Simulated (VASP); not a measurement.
# ZnSe (R3m) in VASP: notebook

Runs on ZnSe. Level: PBE. Tasks: single point, relaxation of the atoms.

Program: VASP 6.6.1. These are calculated values, not measurements. Logs are shortened: lines on timing, memory, paths and dates and some standing lists are left out, and cuts for length are marked.

**1. The cell of the first run**

It takes space group R3m (No. 160, trigonal). The conventional cell has a = 4.033 Å, b = 4.033 Å, c = 10.128 Å, α = 90.00°, β = 90.00°, γ = 120.00°. Around Zn (site symmetry 3m) lie 4 Se at 2.49 to 2.51 Å. Se (site symmetry 3m) has 4 Zn at 2.49 to 2.51 Å as nearest neighbours.

The cell was built by a generator and isn't the measured one.

**2. Single point, PBE (strained cell)**

Input file INCAR:

```
SYSTEM = ZnSe
PREC = Accurate
ENCUT = 520
EDIFF = 1E-6
ISMEAR = 0
SIGMA = 0.02
LREAL = .False.
LASPH = .True.
NELM = 100
ALGO = Fast
ISIF = 2
LWAVE = .False.
LCHARG = .False.
GGA = PE
NBANDS = 16
```

Input file KPOINTS:

```
regular mesh
0
Gamma
  9 9 9
  0 0 0
```

Input file POSCAR:

```
ZnSe
1.0
    0.0477738634      2.8998735091      2.8998735091
    2.8998735091      0.0477738634      2.8998735091
    2.8998735091      2.8998735091      0.0477738634
Zn Se
1 1
Direct
    0.0012360823      0.0012360823      0.0012360823
    0.2487639177      0.2487639177      0.2487639177
```

Potentials or basis: VASP PAW PBE potentials, release 64 (Zn, Se).

Run with:

```bash
> cat potpaw_PBE.64/Zn/POTCAR potpaw_PBE.64/Se/POTCAR > POTCAR
> mpirun -np 1 vasp_std > vasp.out
```

OUTCAR:

```text
SYSTEM = ZnSe
   PREC = Accurate
   ENCUT = 520
   EDIFF = 1E-6
   ISMEAR = 0
   LREAL = .False.
   LASPH = .True.
   NELM = 100
   ISIF = 2
   GGA = PE

 ion  position               nearest neighbor table
   1  0.001  0.001  0.001-   2 2.49   2 2.49   2 2.49   2 2.51
   2  0.249  0.249  0.249-   1 2.49   1 2.49   1 2.49   1 2.51

  LATTYP: Found a trigonal (rhomboedric) cell.
 ALAT       =     4.1013187001
 COS(alpha) =     0.5164043864

  Lattice vectors:

 A1 = (   0.0477738634,   2.8998735091,   2.8998735091)
 A2 = (   2.8998735091,   0.0477738634,   2.8998735091)
 A3 = (   2.8998735091,   2.8998735091,   0.0477738634)

Analysis of symmetry for initial positions (statically):
=====================================================================
 Subroutine PRICEL returns:
 Original cell was already a primitive cell.

 Routine SETGRP: Setting up the symmetry group for a
 trigonal (rhombohedral) supercell.

 Subroutine GETGRP returns: Found  6 space group operations
 (whereof  6 operations were pure point group operations)
 out of a pool of 12 trial point group operations.

The static configuration has the point symmetry C_3v.

Analysis of symmetry for dynamics (positions and initial velocities):
=====================================================================
 Subroutine PRICEL returns:
 Original cell was already a primitive cell.

 Routine SETGRP: Setting up the symmetry group for a
 trigonal (rhombohedral) supercell.

 Subroutine GETGRP returns: Found  6 space group operations
 (whereof  6 operations were pure point group operations)
 out of a pool of 12 trial point group operations.

The dynamic configuration has the point symmetry C_3v.

 Subroutine INISYM returns: Found  6 space group operations
 (whereof  6 operations are pure point group operations),
 and found     1 'primitive' translations

----------------------------------------------------------------------------------------

                                     Primitive cell

  volume of cell :      47.5665

  direct lattice vectors                    reciprocal lattice vectors
     0.047773863  2.899873509  2.899873509    -0.176741710  0.173877176  0.173877176
     2.899873509  0.047773863  2.899873509     0.173877176 -0.176741710  0.173877176
     2.899873509  2.899873509  0.047773863     0.173877176  0.173877176 -0.176741710

  length of vectors
     4.101318700  4.101318700  4.101318700     0.302826975  0.302826975  0.302826975

  position of ions in fractional coordinates (direct lattice)
     0.001236082  0.001236082  0.001236082
     0.248763918  0.248763918  0.248763918

  ion indices of the primitive-cell ions
   primitive index   ion index
                 1           1
                 2           2

----------------------------------------------------------------------------------------

 KPOINTS: regular mesh

Automatic generation of k-mesh.
 Grid dimensions read from file:
 generate k-points for:    9    9    9

 Generating k-lattice:

  Cartesian coordinates                     Fractional coordinates (reciprocal lattice)
    -0.019637968  0.019319686  0.019319686     0.111111111 -0.000000000 -0.000000000
     0.019319686 -0.019637968  0.019319686    -0.000000000  0.111111111 -0.000000000
     0.019319686  0.019319686 -0.019637968    -0.000000000 -0.000000000  0.111111111

  Length of vectors
     0.033647442  0.033647442  0.033647442

  Shift w.r.t. Gamma in fractional coordinates (k-lattice)
     0.000000000  0.000000000  0.000000000

 Subroutine IBZKPT returns following result:
 ===========================================

 Found     85 irreducible k-points:

 Following reciprocal coordinates:
            Coordinates               Weight
  0.000000  0.000000  0.000000      1.000000
  0.111111  0.000000  0.000000      6.000000
  0.222222  0.000000  0.000000      6.000000
  0.333333  0.000000 -0.000000      6.000000
  0.444444  0.000000  0.000000      6.000000
  0.111111  0.111111 -0.000000      6.000000
[... 16 lines left out ...]
 -0.333333  0.333333  0.000000      6.000000
  0.444444  0.444444  0.000000      6.000000
 [... further k-points ...]
   k-points           NKPTS =     85   k-points in BZ     NKDIM =     85   number of bands    NBANDS=     16
   number of dos      NEDOS =    301   number of ions     NIONS =      2
   total plane-waves  NPLWV =  32768
   dimension x,y,z NGX =    32 NGY =   32 NGZ =   32
   dimension x,y,z NGXF=    64 NGYF=   64 NGZF=   64
   ions per type =               1   1
   NGX,Y,Z   is equivalent  to a cutoff of  12.97, 12.97, 12.97 a.u.
   NGXF,Y,Z  is equivalent  to a cutoff of  25.94, 25.94, 25.94 a.u.
 SYSTEM =  ZnSe
   PREC   = accura    normal or accurate (medium, high low for compatibility)
   ISTART =      0    job   : 0-new  1-cont  2-samecut
   ICHARG =      2    charge: 1-file 2-atom 10-const
   ISPIN  =      1    spin polarized calculation?
   LNONCOLLINEAR =      F non collinear calculations
   LSORBIT =      F    spin-orbit coupling
   LASPH  =      T    aspherical Exc in radial PAW
   ENCUT  =  520.0 eV  38.22 Ry    6.18 a.u.   7.63  7.63  7.63*2*pi/ulx,y,z
   NELM   =    100;   NELMIN=  2; NELMDL= -5     # of ELM steps
   EDIFF  = 0.1E-05   stopping-criterion for ELM
   LREAL  =      F    real-space projection
   EDIFFG = 0.1E-04   stopping-criterion for IOM
   NSW    =      0    number of steps for IOM
   IBRION =     -1    ionic relax: 0-MD 1-quasi-New 2-CG
   NFREE  =      0    steps in history (QN), initial steepest desc. (CG)
   ISIF   =      2    stress and relaxation
   ISYM   =      2    0-nonsym 1-usesym 2-fastsym
   POTIM  = 0.5000    time-step for ionic-motion
   TEBEG  =    0.0;   TEEND  =   0.0 temperature during run
   PSTRESS=    0.0 pullay stress
   NELECT =      18.0000    total number of electrons
   NUPDOWN=      -1.0000    fix difference up-down
   EMIN   =  10.00;   EMAX   =-10.00  energy-range for DOS
   EFERMI =   0.00;   METHOD = LEGACY
   ISMEAR =     0;   SIGMA  =   0.02  broadening in eV -4-tet -1-fermi 0-gaus
   EFERMI_NEDOS =   21; number of points for ismear=-14 and -15
   IALGO  =     68    algorithm
   IMIX   =      4    mixing-type and parameters
     AMIX     =   0.40;   BMIX     =  1.00
     AMIX_MAG =   1.60;   BMIX_MAG =  1.00
  volume/ion in A,a.u.               =      23.78       160.50
[... 39 lines left out ...]
      3      -5.1482      2.00000
      4      -5.1482      2.00000
      5      -4.8202      2.00000
      6      -4.8202      2.00000
[... 8 lines left out ...]
     15      12.6157      0.00000
     16      12.6157      0.00000

 k-point     2 :       0.1111    0.0000    0.0000
  band No.  band energies     occupation
      1     -11.6658      2.00000
      2      -5.1456      2.00000
      3      -5.1390      2.00000
      4      -5.1369      2.00000
      5      -4.8216      2.00000
      6      -4.8209      2.00000
[... 8 lines left out ...]
     15      11.9206      0.00000
     16      11.9873      0.00000

 k-point     3 :       0.2222    0.0000    0.0000
  band No.  band energies     occupation
      1     -11.4658      2.00000
      2      -5.1161      2.00000
      3      -5.1107      2.00000
      4      -5.1002      2.00000
      5      -4.8223      2.00000
      6      -4.8198      2.00000
[... 8 lines left out ...]
     15      11.6614      0.00000
     16      11.9909      0.00000

 k-point     4 :       0.3333    0.0000   -0.0000
  band No.  band energies     occupation
      1     -11.2159      2.00000
      2      -5.0869      2.00000
      3      -5.0860      2.00000
      4      -4.9763      2.00000
      5      -4.8163      2.00000
      6      -4.8117      2.00000
[... 8 lines left out ...]
     15      12.0410      0.00000
     16      12.3738      0.00000

 k-point     5 :       0.4444    0.0000    0.0000
  band No.  band energies     occupation
      1     -11.0369      2.00000
      2      -5.0737      2.00000
      3      -5.0727      2.00000
      4      -4.8092      2.00000
      5      -4.8016      2.00000
      6      -4.7389      2.00000
[... 8 lines left out ...]
     15      13.4333      0.00000
     16      13.8835      0.00000

 k-point     6 :       0.1111    0.1111   -0.0000
  band No.  band energies     occupation
      1     -11.6426      2.00000
      2      -5.1544      2.00000
      3      -5.1301      2.00000
      4      -5.1272      2.00000
      5      -4.8282      2.00000
      6      -4.8152      2.00000
[... 8 lines left out ...]
     15      12.0613      0.00000
     16      12.7858      0.00000

 k-point     7 :       0.2222    0.1111   -0.0000
  band No.  band energies     occupation
      1     -11.4853      2.00000
      2      -5.1400      2.00000
      3      -5.1024      2.00000
      4      -5.0969      2.00000
      5      -4.8332      2.00000
      6      -4.8109      2.00000
[... 8 lines left out ...]
     15      12.5351      0.00000
     16      13.0085      0.00000

 k-point     8 :       0.3333    0.1111   -0.0000
  band No.  band energies     occupation
      1     -11.2506      2.00000
      2      -5.0988      2.00000
      3      -5.0724      2.00000
      4      -5.0231      2.00000
      5      -4.8258      2.00000
      6      -4.8052      2.00000
[... 8 lines left out ...]
     15      12.7171      0.00000
     16      12.8965      0.00000

 k-point     9 :       0.4444    0.1111   -0.0000
  band No.  band energies     occupation
      1     -11.0428      2.00000
      2      -5.0758      2.00000
      3      -5.0560      2.00000
      4      -4.8625      2.00000
      5      -4.8029      2.00000
      6      -4.7690      2.00000
[... 8 lines left out ...]
     15      13.0635      0.00000
     16      14.0071      0.00000
[... 172 lines left out ...]
 k-point    19 :      -0.2222    0.2222    0.0000
  band No.  band energies     occupation
      1     -11.1253      2.00000
      2      -5.0661      2.00000
      3      -5.0637      2.00000
      4      -4.9713      2.00000
      5      -4.8348      2.00000
      6      -4.7844      2.00000
[... 8 lines left out ...]
     15      13.5305      0.00000
     16      14.6012      0.00000

 k-point    20 :       0.3333    0.3333   -0.0000
  band No.  band energies     occupation
      1     -11.0513      2.00000
      2      -5.1234      2.00000
      3      -4.9937      2.00000
      4      -4.9894      2.00000
      5      -4.8149      2.00000
      6      -4.7879      2.00000
[... 8 lines left out ...]
     15      14.0762      0.00000
     16      16.1280      0.00000

 k-point    21 :       0.4444    0.3333    0.0000
  band No.  band energies     occupation
      1     -10.9010      2.00000
      2      -5.0924      2.00000
      3      -4.9624      2.00000
      4      -4.9528      2.00000
      5      -4.7857      2.00000
      6      -4.7403      2.00000
[... 8 lines left out ...]
     15      14.6909      0.00000
     16      15.4555      0.00000

 k-point    22 :      -0.4444    0.3333   -0.0000
  band No.  band energies     occupation
      1     -10.8120      2.00000
      2      -5.0661      2.00000
      3      -4.9610      2.00000
      4      -4.9004      2.00000
      5      -4.7964      2.00000
      6      -4.6143      2.00000
[... 8 lines left out ...]
     15      13.6837      0.00000
     16      15.6105      0.00000

 k-point    23 :      -0.3333    0.3333    0.0000
  band No.  band energies     occupation
      1     -10.8319      2.00000
      2      -5.0581      2.00000
      3      -4.9867      2.00000
      4      -4.8549      2.00000
      5      -4.8142      2.00000
      6      -4.6035      2.00000
[... 8 lines left out ...]
     15      12.2501      0.00000
     16      16.4863      0.00000

 k-point    24 :       0.4444    0.4444    0.0000
  band No.  band energies     occupation
      1     -10.8155      2.00000
      2      -5.1004      2.00000
      3      -4.9373      2.00000
      4      -4.9295      2.00000
      5      -4.7783      2.00000
      6      -4.6933      2.00000
[... 8 lines left out ...]
     15      14.8766      0.00000
     16      15.7127      0.00000

 [... further k-points ...]

------------------------ aborting loop because EDIFF is reached ----------------------------------------

  FORCE on cell =-STRESS in cart. coord.  units (eV):
  Direction    XX          YY          ZZ          XY          YZ          ZX
  --------------------------------------------------------------------------------------
  -------------------------------------------------------------------------------------
  Total       -0.0894837     -0.0894837     -0.0894837     -0.1839937     -0.1839937     -0.1839937
  in kB       -3.0140699     -3.0140699     -3.0140699     -6.1974408     -6.1974408     -6.1974408
  external PRESSURE =      -3.0140699 kB  Pullay stress =       0.0000000 kB

 VOLUME and BASIS-vectors are now :
 -----------------------------------------------------------------------------
  energy-cutoff  :      520.00
  volume of cell :       47.57
      direct lattice vectors                 reciprocal lattice vectors
     0.047773863  2.899873509  2.899873509    -0.176741710  0.173877176  0.173877176
     2.899873509  0.047773863  2.899873509     0.173877176 -0.176741710  0.173877176
     2.899873509  2.899873509  0.047773863     0.173877176  0.173877176 -0.176741710

 POSITION                                       TOTAL-FORCE (eV/Angst)
 -----------------------------------------------------------------------------------
      0.00723      0.00723      0.00723        -0.000452     -0.000452     -0.000452
      1.45465      1.45465      1.45465         0.000452      0.000452      0.000452
 -----------------------------------------------------------------------------------
    total drift:                                0.000023      0.000023      0.000022

  FREE ENERGIE OF THE ION-ELECTRON SYSTEM (eV)
  ---------------------------------------------------
  free  energy   TOTEN  =        -6.0281630151 eV

  energy  without entropy=       -6.0281630151  energy(sigma->0) =       -6.02816302
```

It took 25 s on 1 thread of Intel Xeon 6975P-C (Granite Rapids), shared host; peak memory 0.21 GiB.

What came out:

| Property | Result |
| --- | --- |
| Free energy | -6.0282 eV |
| Pressure | -0.3 GPa |
| Band gap on the k mesh | 1.06 eV, direct |

Levels at points of the mesh, in eV from the valence-band top:
| k point | band 7 | band 8 | band 9 | band 10 | band 11 | band 12 |
| --- | --- | --- | --- | --- | --- | --- |
| (0.00, 0.00, 0.00) | -0.14 | 0.00 | 0.00 | 1.06 | 5.59 | 5.86 |

**3. Relaxation of the atoms, PBE (strained cell)**

Input file INCAR:

```
  PREC = Accurate
  ENCUT = 520
  EDIFF = 1E-6
  ISMEAR = 0
  SIGMA = 0.02
  LREAL = False
  LASPH = True
  NELM = 100
  ALGO = Normal
  ISIF = 2
  LWAVE = False
  LCHARG = False
  GGA = PE
  IBRION = 2
  NSW = 60
  EDIFFG = -0.002
```

Input file KPOINTS:

```
regular mesh
0
Gamma
  9 9 9
```

Input file POSCAR:

```
ZnSe
1.0
    0.0477738634      2.8998735091      2.8998735091
    2.8998735091      0.0477738634      2.8998735091
    2.8998735091      2.8998735091      0.0477738634
Zn Se
1 1
Direct
    0.0000000000      0.0000000000      0.0000000000
    0.2500000000      0.2500000000      0.2500000000
```

Potentials or basis: VASP PAW PBE potentials, release 64 (Zn, Se).

Run with:

```bash
> cat potpaw_PBE.64/Zn/POTCAR potpaw_PBE.64/Se/POTCAR > POTCAR
> mpirun -np 1 vasp_std > vasp.out
```

Run time: 34 s. Hardware: 1 thread of Intel Xeon 6975P-C (Granite Rapids), shared host; peak memory 0.21 GiB.

Results (log left out):

```
Free energy               : -6.0282 eV
Energy gained by relaxing : 0.7 meV/atom
Ionic steps               : 4
Pressure after relaxing   : -0.3 GPa
Band gap on the k mesh    : 1.06 eV, direct
```

Stress tensor (GPa, compression positive):
```
-0.34 -0.62 -0.62
-0.62 -0.34 -0.62
-0.62 -0.62 -0.34
```

Step by step:
```
step  energy change (eV)  largest force (eV/Å)  pressure (GPa)
   1              0.0000                0.1110           -0.27
   2             -0.0009                0.0646           -0.32
   3             -0.0014                0.0044           -0.35
   4             -0.0014                0.0002           -0.34
```

Final structure:
```cif
data_structure
_symmetry_space_group_name_H-M 'P 1'
_symmetry_Int_Tables_number 1
_cell_length_a 4.1013
_cell_length_b 4.1013
_cell_length_c 4.1013
_cell_angle_alpha 58.909
_cell_angle_beta 58.909
_cell_angle_gamma 58.909
_cell_volume 47.57
loop_
_atom_site_label
_atom_site_type_symbol
_atom_site_fract_x
_atom_site_fract_y
_atom_site_fract_z
_atom_site_occupancy
Zn1 Zn 0.00123 0.00123 0.00123 1
Se1 Se 0.24877 0.24877 0.24877 1
```

Levels at points of the mesh, in eV from the valence-band top:
| k point | band 5 | band 6 | band 7 | band 8 | band 9 | band 10 | band 11 | band 12 | band 13 |
| --- | --- | --- | --- | --- | --- | --- | --- | --- | --- |
| (0.00, 0.00, 0.00) | -6.11 | -6.11 | -0.14 | 0.00 | 0.00 | 1.06 | 5.59 | 5.86 | 5.86 |

**4. Single point, PBE (strained cell)**

Input file INCAR:

```
PREC = Accurate
ENCUT = 520
EDIFF = 1E-7
ISMEAR = 0
SIGMA = 0.02
LREAL = False
LASPH = True
NELM = 100
ALGO = Normal
ISIF = 2
LWAVE = False
LCHARG = True
GGA = PE
LELF = True
LVHAR = True
NBANDS = 16
```

Input file KPOINTS:

```
Automatic mesh
0
Gamma
  9 9 9
```

Input file POSCAR:

```
ZnSe
1.0
    0.0468278286      2.9003465265      2.9003465265
    2.9003465265      0.0468278286      2.9003465265
    2.9003465265      2.9003465265      0.0468278286
Zn Se
1 1
Direct
    0.0012118169      0.0012118169      0.0012118169
    0.2487881831      0.2487881831      0.2487881831
```

Run with:

```bash
> cat potpaw_PBE.64/Zn/POTCAR potpaw_PBE.64/Se/POTCAR > POTCAR
> mpirun -np 1 vasp_std > vasp.out
```

It took 22 s on 1 thread of Intel Xeon 6975P-C (Granite Rapids), shared host; peak memory 0.21 GiB.

The run converged. Its results:

| Property | Result |
| --- | --- |
| Free energy | -6.0282 eV |
| Pressure | -0.4 GPa |
| Band gap on the k mesh | 1.06 eV, direct |

Stress tensor (GPa, compression positive):
```
-0.41 -0.61 -0.61
-0.61 -0.41 -0.61
-0.61 -0.61 -0.41
```

Levels at points of the mesh, in eV from the valence-band top:
| k point | band 6 | band 7 | band 8 | band 9 | band 10 | band 11 | band 12 | band 13 |
| --- | --- | --- | --- | --- | --- | --- | --- | --- |
| (0.00, 0.00, 0.00) | -6.11 | -0.14 | 0.00 | 0.00 | 1.06 | 5.60 | 5.86 | 5.86 |

**5. Relaxation of the atoms, PBE (strained cell)**

Input file INCAR:

```
SYSTEM = ZnSe
PREC = Accurate
ENCUT = 520
EDIFF = 1E-6
ISMEAR = 0
SIGMA = 0.02
LREAL = .False.
LASPH = .True.
NELM = 100
ALGO = Normal
ISIF = 2
LWAVE = .False.
LCHARG = .False.
GGA = PE
IBRION = 2
NSW = 60
EDIFFG = -0.002
```

Input file KPOINTS:

```
regular mesh
0
Gamma
  9 9 9
  0 0 0
```

Input file POSCAR:

```
ZnSe
1.0
    0.0468278286      2.9003465265      2.9003465265
    2.9003465265      0.0468278286      2.9003465265
    2.9003465265      2.9003465265      0.0468278286
Zn Se
1 1
Direct
    0.0012360823      0.0012360823      0.0012360823
    0.2487639177      0.2487639177      0.2487639177
```

Run with:

```bash
> cat potpaw_PBE.64/Zn/POTCAR potpaw_PBE.64/Se/POTCAR > POTCAR
> mpirun -np 1 vasp_std > vasp.out
```

It took 19 s on 1 thread of Intel Xeon 6975P-C (Granite Rapids), shared host; peak memory 0.21 GiB.

The run converged. Its results:

| Quantity | Value |
| --- | --- |
| Free energy | -6.0282 eV |
| Energy gained by relaxing | 0.0 meV/atom |
| Ionic steps | 2 |
| Pressure after relaxing | -0.4 GPa |
| Band gap on the k mesh | 1.06 eV, direct |

Stress tensor (GPa, compression positive):
```
-0.39 -0.60 -0.60
-0.60 -0.39 -0.60
-0.60 -0.60 -0.39
```

Final structure:
```cif
data_structure
_symmetry_space_group_name_H-M 'P 1'
_symmetry_Int_Tables_number 1
_cell_length_a 4.1020
_cell_length_b 4.1020
_cell_length_c 4.1020
_cell_angle_alpha 58.930
_cell_angle_beta 58.930
_cell_angle_gamma 58.930
_cell_volume 47.61
loop_
_atom_site_label
_atom_site_type_symbol
_atom_site_fract_x
_atom_site_fract_y
_atom_site_fract_z
_atom_site_occupancy
Zn1 Zn 0.00122 0.00122 0.00122 1
Se1 Se 0.24878 0.24878 0.24878 1
```

Levels at points of the mesh, in eV from the valence-band top:
```
           k point  band 5  band 6  band 7  band 8  band 9  band 10  band 11  band 12  band 13
(0.00, 0.00, 0.00)   -6.11   -6.11   -0.14    0.00    0.00     1.06     5.60     5.86     5.86
```
